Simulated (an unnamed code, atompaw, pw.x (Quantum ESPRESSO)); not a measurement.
**What a changed setting does to a pw.x run (bcc Pt)**

Potential: PAW, atompaw 4.2.0.5, LDA (PW92); core [Xe] 4f14, reference 5d9 6s0 6p1; waves: 6s (bound, empty); 6s channel at 1.55 Ry; 6p (bound); 6p channel at 5.25 Ry; 5d (bound); 5d channel at -0.3 Ry; local part: ultrasoft scheme with l = 3 at 0 Ry, radius 2.50 bohr; core correction: smooth core density matched at 2.80 bohr; augmentation: gaussian compensation charge, radius 2.85 bohr; PAW radius 3.00 bohr; waves and projectors: bloechl.

The reference run (k-mesh 15³, cutoffs 40/400 Ry, Fermi–Dirac 0.01 Ry, mixing_beta 0.4, conv_thr 1e-9, no spin) gives -5.09 GPa at 15.016 Å³/atom, where all-electron LAPW gives -1.65 GPa. This run, with its own iteration cap, changes smearing to box, a wrong or extreme entry chosen on purpose.

```
&control
  calculation='scf', prefix='x', pseudo_dir='./', outdir='./tmp', tstress=.true., disk_io='none'
/
&system
  ibrav=0, nat=1, ntyp=1, ecutwfc=40, ecutrho=400, nbnd=12,
  occupations='smearing', smearing='box', degauss=0.01
/
&electrons
  conv_thr=1e-09, mixing_beta=0.4, electron_maxstep=70
/
ATOMIC_SPECIES
Pt 1.0 Pt.UPF
CELL_PARAMETERS angstrom
  -1.55416845 1.55416845 1.55416845
  1.55416845 -1.55416845 1.55416845
  1.55416845 1.55416845 -1.55416845
ATOMIC_POSITIONS crystal
Pt 0.0000 0.0000 0.0000
K_POINTS automatic
15 15 15 0 0 0
```

```bash
pw.x < Pt.scf.in > Pt.scf.out
```

Question: How does the run end?

Answer: It stops with "set_occupations: smearing box unknown".

```
Error in routine  set_occupations (1):
      smearing box unknown
```

The run took about 0.5 s on one core of a shared host (AMD EPYC 9R45 96-Core Processor, 96 threads, 376 GiB, load 67).

Quantum ESPRESSO was version 7.5.
